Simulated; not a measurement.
Ba3PbO (antiperovskite) was relaxed with 4 functionals in a plane-wave code, cell and atoms free, the symmetry of the start kept (meshes: PBE 4×4×4, r2SCAN 4×4×4, PBEsol 4×4×4, LDA 4×4×4). All values are calculated for a non-magnetic cell, which may be hypothetical.

The PBE result:
```cif
data_structure
_symmetry_space_group_name_H-M 'Pm-3m'
_symmetry_Int_Tables_number 221
_cell_length_a 5.5145
_cell_length_b 5.5145
_cell_length_c 5.5145
_cell_angle_alpha 90.000
_cell_angle_beta 90.000
_cell_angle_gamma 90.000
_cell_volume 167.69
loop_
_atom_site_label
_atom_site_type_symbol
_atom_site_symmetry_multiplicity
_atom_site_Wyckoff_symbol
_atom_site_fract_x
_atom_site_fract_y
_atom_site_fract_z
_atom_site_occupancy
Pb1 Pb 1 a 0.00000 0.00000 0.00000 1
O1 O 1 b 0.50000 0.50000 0.50000 1
Ba1 Ba 3 c 0.50000 0.50000 0.00000 1
```

The symmetry is Pm-3m (No. 221, cubic); conventional cell a = 5.514 Å, 33.54 Å³ an atom. Pb has 12 Ba at 3.90 Å; O has 6 Ba at 2.76 Å; Ba has 2 O at 2.76 Å and 4 Pb at 3.90 Å.

(1) Order the functionals by the relaxed volume, smallest first.
A. LDA
B. r2SCAN
C. PBE
D. PBEsol

(2) How does the cell change with r2SCAN?

(3) How does the cell change with PBEsol?

(4) Held at the r2SCAN cell, what mean stress do LDA and PBE find, and does its sign point to their own minimum?

Answers

(1) A (30.51 Å³/atom), D (31.73 Å³/atom), B (33.03 Å³/atom), C (33.54 Å³/atom).

(2) a = 5.487 Å; the volume differs by -1.5 % from PBE's. Pb is surrounded by 12 Ba at 3.88 Å; O is surrounded by 6 Ba at 2.74 Å; Ba is surrounded by 2 O at 2.74 Å and 4 Pb at 3.88 Å.

(3) a = 5.413 Å; the volume differs by -5.4 % from PBE's. Pb is surrounded by 12 Ba at 3.83 Å; O is surrounded by 6 Ba at 2.71 Å; Ba is surrounded by 2 O at 2.71 Å and 4 Pb at 3.83 Å.

(4) Yes. LDA -2.90 GPa, and its relaxed volume is -7.6 % from r2SCAN's; PBE +0.61 GPa, and its relaxed volume is +1.5 % from r2SCAN's. Compression counts positive, so a positive stress asks for a larger cell.

Wall-clock times with 5 atoms in the input: LDA single point, 3.2 s; PBE band structure, 5.5 s; PBEsol relaxation, 6.4 s; PBE relaxation, 8 s; LDA relaxation, 9 s; r2SCAN relaxation, 13 s. They ran on 2 threads of AMD EPYC 7R13 (Zen 3). Launch command: `dft run input.yaml --threads 2 --pin off --max-ram 20275MiB --backend cpu --events-out ev --progress --plain --runs-dir out`. Each time covers all that its run computed. The hosts were shared, so the times are rough. The program was a development build.
